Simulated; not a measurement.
Level of theory: DFT PBE, scalar-relativistic, plane waves, PAW. Settings: cutoff 420 eV, Γ-centred meshes spaced at most about 0.3 Å⁻¹, and about 0.25 Å⁻¹ or finer for metals (2π included), Gaussian smearing. No spin polarisation.

All energies are static (0 K, no zero-point motion).

Compare these two cells of Li2Hf2O, each relaxed at this level.

A.

```xyz
5
Lattice="-1.5124 1.5124 7.9721 1.5124 -1.5124 7.9721 1.5124 1.5124 -7.9721" Properties=species:S:1:pos:R:3 pbc="T T T"
Li    0.0000    1.5124    3.9860
Li    1.5124    0.0000    3.9860
Hf    0.0000    0.0000    6.5443
Hf    0.0000    0.0000    9.3998
O     0.0000    0.0000    0.0000
```

B.

```xyz
5
Lattice="2.7248 -5.0498 0.0000 2.7248 5.0498 0.0000 0.0000 0.0000 3.4330" Properties=species:S:1:pos:R:3 pbc="T T T"
Li    0.0000    0.0000    0.0000
Li    2.7248    0.0000    0.0000
Hf    2.7248    2.9827    1.7165
Hf    2.7248   -2.9827    1.7165
O     0.0000    0.0000    1.7165
```

Task: Which is lower in energy, and by how much?

Result: B is lower, by 0.33 eV/atom. A has space group I4/mmm (No. 139), 14.6 Å³/atom and no gap on its mesh; B has space group Cmmm (No. 65), 18.9 Å³/atom and no gap. Counting Hf or Li atoms around O (for each partner element, those within 1.25 times its shortest distance or 1.15 times the sum of covalent radii, where it is the nearest in units of that sum or under 1.3), A has O 8 and B has O 4. The lower one is the more open, so pressure narrows the difference. In A, around Li lie 4 Li at 2.14 Å and 4 Hf at 2.97 Å; Hf is surrounded by 4 O at 2.57 Å, 5 Hf at 2.86–3.02 Å and 4 Li at 2.97 Å; around O lie 8 Hf at 2.57 Å and 4 O at 3.02 Å. In B, Li on its first site is surrounded by 2 O at 1.72 Å, 4 Hf at 2.69 Å and 2 Li at 2.72 Å; Hf is surrounded by 1 O at 2.07 Å, 2 Li at 2.69 Å, 2 Hf at 2.87 Å, 2 Hf at 3.43 Å and 2 Li at 3.44 Å; around O lie 2 Li at 1.72 Å and 2 Hf at 2.07 Å; 1 more site not described. Both come from invented guesses. The lowest form computed isn't among them: it has space group Cmmm (No. 65), 15.7 Å³/atom and lies 296 meV/atom below the best shown.

These runs have no spin–orbit coupling, which can matter for Hf. Cells relaxed within their symmetry can be saddle points. Some types were kept out of the candidates beforehand, so the set may lack a known form.
